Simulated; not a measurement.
Method: DFT PBE, scalar-relativistic, plane waves, PAW. The screen uses 420 eV, coarse Γ-centred meshes (up to 0.6 Å⁻¹ on the start cell), Gaussian smearing of 0.2 eV, tolerances of 0.08 eV/Å and 0.8 GPa and 16 steps at most, with the symmetry of each start kept. No spin polarisation. Energies are free energies per atom, good to about 0.1 eV/atom between metallic cells, end volumes are rough, and groups of ends are read at 0.1 Å.

Two unrelaxed guesses for Ge6Pd:

A.

```yaml
crystal:
  lattice:
    - [3.90000, 0.00000, 0.00000]
    - [0.00000, 3.90000, 0.00000]
    - [0.00000, 0.00000, 8.25000]
  atoms:
    - { symbol: Ge, position: [0.00000, 0.50000, 0.83330] }
    - { symbol: Ge, position: [0.50000, 0.00000, 0.83330] }
    - { symbol: Ge, position: [0.00000, 0.50000, 0.16670] }
    - { symbol: Ge, position: [0.50000, 0.00000, 0.16670] }
    - { symbol: Ge, position: [0.00000, 0.50000, 0.50000] }
    - { symbol: Ge, position: [0.50000, 0.00000, 0.50000] }
    - { symbol: Pd, position: [0.00000, 0.00000, 0.00000] }
```

B.

```yaml
crystal:
  lattice:
    - [4.53233, 0.00000, 0.00000]
    - [0.00000, 4.53233, 0.00000]
    - [0.00000, 0.00000, 7.50864]
  atoms:
    - { symbol: Ge, position: [0.50000, 0.00000, 0.36912] }
    - { symbol: Ge, position: [0.00000, 0.50000, 0.36912] }
    - { symbol: Ge, position: [0.50000, 0.00000, 0.64896] }
    - { symbol: Ge, position: [0.00000, 0.50000, 0.64896] }
    - { symbol: Ge, position: [0.50000, 0.00000, 0.84818] }
    - { symbol: Ge, position: [0.00000, 0.50000, 0.84818] }
    - { symbol: Pd, position: [0.50000, 0.50000, 0.83423] }
```

Question: Does the order of the two change on relaxation?

Answer: As given, A is lower by 4.78 eV/atom. Relaxed, both fall into the same structure. A goes from P4/mmm at 17.9 Å³/atom to P4/mmm at 19.9 Å³/atom and gains 0.21 eV/atom. B goes from P4mm at 22.0 Å³/atom to P4/mmm at 20.0 Å³/atom and gains 5.00 eV/atom. The closest pair in A goes from Ge–Pd at 2.39 Å to Ge–Pd at 2.59 Å. The closest pair in B goes from Ge–Ge at 1.50 Å to Ge–Pd at 2.60 Å. At the end, in A: around Ge on a site of symmetry 2mm lie 2 Pd at 2.59 Å, 5 Ge at 2.72–2.82 Å and 1 Ge at 3.31 Å; Ge on a site of symmetry mmm has 6 Ge at 2.72–2.82 Å; around Pd lie 8 Ge at 2.59 Å.

Time and hardware: of two of the runs behind this (PBE cell relaxation; inputs of 7 atoms), the shorter needed 21 s of wall time and the longer 79 s, on one thread of Intel Xeon 6975P-C (Granite Rapids). Launch command: `dft run input.yaml --threads 1 --pin off --max-ram 2560MiB --backend cpu --events-out ev --progress --plain --runs-dir out`. The hosts were shared, so the times are rough. The program was a development build.
